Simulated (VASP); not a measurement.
Ga2AsP:

```
CELL_PARAMETERS angstrom
1.96493 1.13445 6.41996
-1.96493 1.13445 6.41996
0.00000 -2.26890 6.41996
ATOMIC_POSITIONS crystal
P 0.99995 0.99995 0.99995
As 0.50012 0.50012 0.50012
Ga 0.62739 0.62739 0.62739
Ga 0.12254 0.12254 0.12254
```

The cell was built by a generator and needn't be a form met in nature.

Base run:

```yaml
Program: VASP 6.6.1
Functional: r2SCAN
Potentials_or_basis: VASP PAW PBE potentials, release 64 (P, As, Ga_d)
Cutoff: 520 eV
k_mesh: 6 × 6 × 6
Occupations: gaussian, width 0.01 eV
Spin: no spin polarisation
```

Its results: band gap on the k mesh 1.44 eV, direct; pressure 0.0 GPa; largest force 0.012 eV/Å.

Task: The run is repeated on the same cell with these changes: functional from r2SCAN to PBE; further incar settings from ALGO = Normal; EDIFF = 1e-07; NBANDS = 26 to ALGO = Normal; EDIFF = 1e-06; NBANDS = 26. What comes out?

Result: Band gap on the k mesh 0.99 eV, direct; pressure 2.7 GPa; largest force 0.062 eV/Å.

Caveats: the PAW data sets were made with another functional, which shifts forces and pressure a little (some runs).

A k mesh can miss the band edges.

Wall-clock times with 4 atoms in the input: PBE single point, 2.4 min; r2SCAN single point, 9.9 min. They ran on one MPI rank of Intel Xeon Platinum 8488C (Sapphire Rapids). Launch command: `mpirun -np 1 vasp_std > vasp.out`. Each time covers all that its run computed. The hosts were shared with other jobs.
